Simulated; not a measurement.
CoGe (Pm-3m)

These are results of an electronic-structure code, DFT PBE, scalar-relativistic, plane waves, PAW, not measurements.

Cutoff 420 eV; k points 18×18×18 on the computed 2-atom cell (Γ-centred); Gaussian smearing, width 0.10 eV; collinear spin from starting moments 0.9 0.0 μB.

The structure is relaxed at this level of theory with its symmetry kept, and needn't be the ground state of this composition.

```
Co Ge
1.0
     2.92887    0.00000    0.00000
     0.00000    2.92887    0.00000
     0.00000    0.00000    2.92887
Co Ge
1 1
Cartesian
  0.0000 0.0000 0.0000
  1.4644 1.4644 1.4644
```

```json
{
  "Space group": "Pm-3m (No. 221)",
  "Volume per atom": "12.56 Å³",
  "Formation energy from the elements' standard states (uncorrected)": "-0.019 eV/atom",
  "Kohn–Sham band gap": "none (metal)",
  "Density of states at the Fermi level": "0.6 states/eV per cell",
  "Orbital (Löwdin) character within 0.5 eV of the Fermi level": "Co 3d 70 %, Ge 4p 17 %, Ge 4s 9 %",
  "Bader charge by site (e)": "Co (1 in the cell) -0.08, Ge (1 in the cell) 0.08",
  "Total moment": "0.82 μB per cell",
  "Moment by site (μB)": "Co1 0.84"
}
```

Only this magnetic start was tried.

The cell was found from a structure generator's guess, not taken from experiment. Löwdin shares on free-atom orbitals overweight diffuse shells.

Time and hardware: of two of the runs behind this (inputs of 2 atoms), the shorter took 19 s of wall time and the longer 22 s, on one thread of AMD EPYC 9R45 (Zen 5). Of these: PBE cell relaxation, 22 s. Launch command: `dft run input.yaml --threads 1 --pin off --max-ram 2560MiB --backend cpu --events-out ev --progress --plain --runs-dir out`. The hosts were shared, and the program was a development build.
